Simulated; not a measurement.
**An added O started as a split pair with an O atom in rocksalt CaO, 65 atoms, charge 0**

All numbers come from an electronic-structure code (PAW, plane waves, no spin–orbit coupling) at the single k point (¼, ¼, ¼) without its symmetry partners. The atoms were relaxed with PBEsol in a fixed cell; other functionals are single points on those atoms unless said otherwise. The valence top and gap of the host come from its small cell on a dense mesh, with the band extrema sought between the mesh points, lined up by the mean potential, PBEsol gap 3.54 eV, HSE06 gap 5.31 eV.

Cell: a = 9.535 Å, b = 9.535 Å, c = 9.535 Å, α = 90.00°, β = 90.00°, γ = 90.00°.

Nearest atoms after relaxation, from the placed atom (for vacancies from the middle of the vacant sites): O at 1.43 Å, Ca at 2.14 Å, Ca at 2.14 Å, Ca at 2.42 Å, Ca at 2.44 Å, O at 2.73 Å, O at 3.10 Å, O at 3.10 Å.

Chemical potentials μ are those of reference phases of the elements at zero temperature by the same functional (the usual solids, diamond for C, grey Sn, and the molecules H2, N2, O2, F2, Cl2, Br2 and S8).

```
functional  E(defect) − E(host) − Σ nμ + q·E_VBM (eV)  monopole (eV)  alignment (eV)  formation energy at E_F = VBM (eV)  moment (μB)            wall time, shared host
    PBEsol                                       1.33           0.00            0.00                                1.33  0 (no spin)  33 s on NVIDIA H100 (relaxation)
     HSE06                                       1.66           0.00            0.00                                1.66  0 (no spin)               56 s on NVIDIA H100
```

HSE06 one-electron levels near the gap (the ten most localised at most), from the host's valence top:

| level (eV) | spin | filling | atoms sharing it | element of the atom with most weight |
| --- | --- | --- | --- | --- |
| -0.29 | both | 2.00 | 23.0 | spread |
| -0.15 | both | 2.00 | 32.1 | spread |
| -0.14 | both | 2.00 | 31.3 | spread |
| 0.00 | both | 2.00 | 7.7 | O |
| 0.05 | both | 2.00 | 5.1 | O |

All elements are taken at their own reference at once; growth conditions shift these energies, within the limits that competing phases set.

One k point and a cell of this size can leave errors of several tenths of an eV in such numbers.
